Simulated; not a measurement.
# Zr, diamond: geometry optimisation

Theory: DFT, revPBE, plane waves (420 eV) with PAW, scalar-relativistic. The PAW files were generated under PBE, with cores re-solved for the functional.

k-point mesh 9×9×9, Fermi-Dirac smearing 0.1 eV, no spin polarisation. Cell and atoms relax.

Starting structure:

```
Zr
1.0
     0.00000    3.15581    3.15581
     3.15581    0.00000    3.15581
     3.15581    3.15581    0.00000
Zr
2
Direct
  0.12500 0.12500 0.12500
  0.87500 0.87500 0.87500
```

Task: The pressure at the start is 0.6 GPa. By how much does the volume change?

Result: From 31.43 to 31.98 Å³ per atom, 1.7 %. The final cell has a = 6.348 Å.

Task: How much energy does the relaxation gain?

Result: 1.0 meV per atom.

Path of the relaxation (the plane waves are chosen anew near the end, which can shift the energy a little):

```
step  E − E(final) (meV/atom)  V (Å³/atom)  P (GPa)  max force (eV/Å)
   0                     0.95       31.429     0.57             0.000
   1                     0.08       32.047    -0.07             0.000
   2                     0.05       31.976     0.00             0.000
   3                     0.00       31.976     0.00             0.000
```

Run time: the revPBE relaxation behind this (2 atoms in its input) needed 2.9 s (wall time) on 2 threads of Intel Xeon Platinum 8488C (Sapphire Rapids). The command was `dft run input.yaml --threads 2 --pin off --max-ram 5120MiB --backend cpu --events-out ev --progress --plain --runs-dir out`. The host was shared, and the program was a development build.
